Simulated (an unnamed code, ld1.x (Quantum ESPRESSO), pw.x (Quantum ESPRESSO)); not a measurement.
**Si: does the ultrasoft potential hold in the solid?**

ld1.x (Quantum ESPRESSO) 7.5 input, shortened:

```
&input
   title='Si', zed=14., rel=1, dft='PBE', iswitch=3,
   config='[Ne] 3s2 3p2 3d-2'
 /
 &inputp
   pseudotype=3, tm=.true., lloc=2,
   nlcc=.false.,
   which_augfun='PSQ', rmatch_augfun=1.55
 /
5
3S  1  0   2.00   0.00  1.60  1.80  0.0
3S  1  0   0.00   0.05  1.60  1.80  0.0
3P  2  1   2.00   0.00  1.65  2.10  0.0
3P  2  1   0.00   0.35  1.65  2.10  0.0
3D  3  2  -2.00   0.45  1.90  1.90  0.0
 &test
   configts(1)='3s2 3p2'
 /
```

Atomic tests: cutoffs needed: 10 Ry and 15 Ry (the cutoffs (Ry, on a coarse ladder) from which the occupation-weighted sum of valence levels, in a spherical-Bessel basis at the reference potential, stays within 10 and 1 mRy of its value at 400 Ry); ghost test: no extra level below or beside the all-electron valence levels (s, p, d, f tested) (spherical-Bessel basis up to 400 Ry, 20 bohr box); largest excitation error: +29 meV (all-electron minus pseudo) for 3s1 3p0, out of 7 test configurations.

Crystal test: fcc Si in pw.x 7.5, no spin, 15³ k-points, Fermi–Dirac smearing 0.01 Ry, cutoffs 40/320 Ry. The reference is all-electron LAPW (unnamed code) with the same functional, mesh and smearing; V0 and B0 come from Birch–Murnaghan fits to the pressures at five volumes. Errors are pseudo minus all-electron; Δ is the rms difference of the E(V) curves that follow from these fits, minima aligned, over ±6 % about the mean V0. Mesh and smearing are coarse, so the numbers serve the comparison and aren't converged zero-temperature values; the lattice is a test structure that the element need not adopt.

All-electron: a0 = 3.869 Å (V0 = 14.48 Å³/atom), B0 = 82.7 GPa.

**Question.** How far does the potential miss the all-electron equation of state?

**Answer.** mean pressure error (GPa): +0.74; a0 (Å): 3.880; a0 error (%): +0.29; B0 error (%): -0.3; Δ (meV/atom): 2.3.

```json
{"V (Å³/atom)": "13.704", "P all-electron (GPa)": "5.12", "P pseudo (GPa)": "6.01"}
{"V (Å³/atom)": "14.064", "P all-electron (GPa)": "2.56", "P pseudo (GPa)": "3.37"}
{"V (Å³/atom)": "14.425", "P all-electron (GPa)": "0.32", "P pseudo (GPa)": "1.06"}
{"V (Å³/atom)": "14.786", "P all-electron (GPa)": "-1.65", "P pseudo (GPa)": "-0.98"}
{"V (Å³/atom)": "15.146", "P all-electron (GPa)": "-3.38", "P pseudo (GPa)": "-2.78"}
```

**Question.** At the middle volume, how do free energy and pressure move when the wave cutoff is lowered (ecutrho held at 320 Ry)?

**Answer.**

```json
{"cutoff (Ry)": "18", "shift of F (meV/atom)": "+38.8", "shift of P (GPa)": "+0.19"}
{"cutoff (Ry)": "24", "shift of F (meV/atom)": "+12.2", "shift of P (GPa)": "-0.08"}
{"cutoff (Ry)": "32", "shift of F (meV/atom)": "+2.0", "shift of P (GPa)": "-0.05"}
```

The run at the middle volume (120 k-points, 5 iterations) took about 5.8 s on one core of a shared host (Neoverse-V1, 32 threads, 247 GiB, load 16).
